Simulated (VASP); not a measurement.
# MnSb: kinetic-energy density

MnSb, P6_3/mmc (no. 194), 4 atoms in the cell. PBE; PAW potentials Sb, Mn_pv (PBE set).

## Input

INCAR:
```
PREC = Accurate
ENCUT = 520
EDIFF = 1E-7
ISMEAR = 0
SIGMA = 0.02
LREAL = F
LASPH = T
ALGO = Normal
NELM = 100
ISIF = 2
LWAVE = F
LCHARG = T
ISPIN = 2
MAGMOM = 0 0 4 4
LORBIT = 11
LMAXMIX = 4
LTAU = T
```

KPOINTS:
```
k-points
0
Gamma
  6 6 4
```

POSCAR:
```
MnSb
1.0
    4.1500000000      0.0000000000      0.0000000000
   -2.0750000000      3.5940054257      0.0000000000
    0.0000000000      0.0000000000      5.7800000000
Sb Mn
2 2
Direct
    0.6666666667      0.3333333333      0.7500000000
    0.3333333333      0.6666666667      0.2500000000
    0.0000000000      0.0000000000      0.5000000000
    0.0000000000      0.0000000000      0.0000000000
```

Commands:
```
cat potpaw_PBE.64/Sb/POTCAR potpaw_PBE.64/Mn_pv/POTCAR > POTCAR
mpirun -np 1 vasp_std > vasp.out
```

## Result

- Kinetic energy of the pseudo orbitals (eV): 317.07

VASP 6.6.1 took 88 s on 1 core (Intel Xeon Platinum 8488C (Sapphire Rapids)), a shared host.
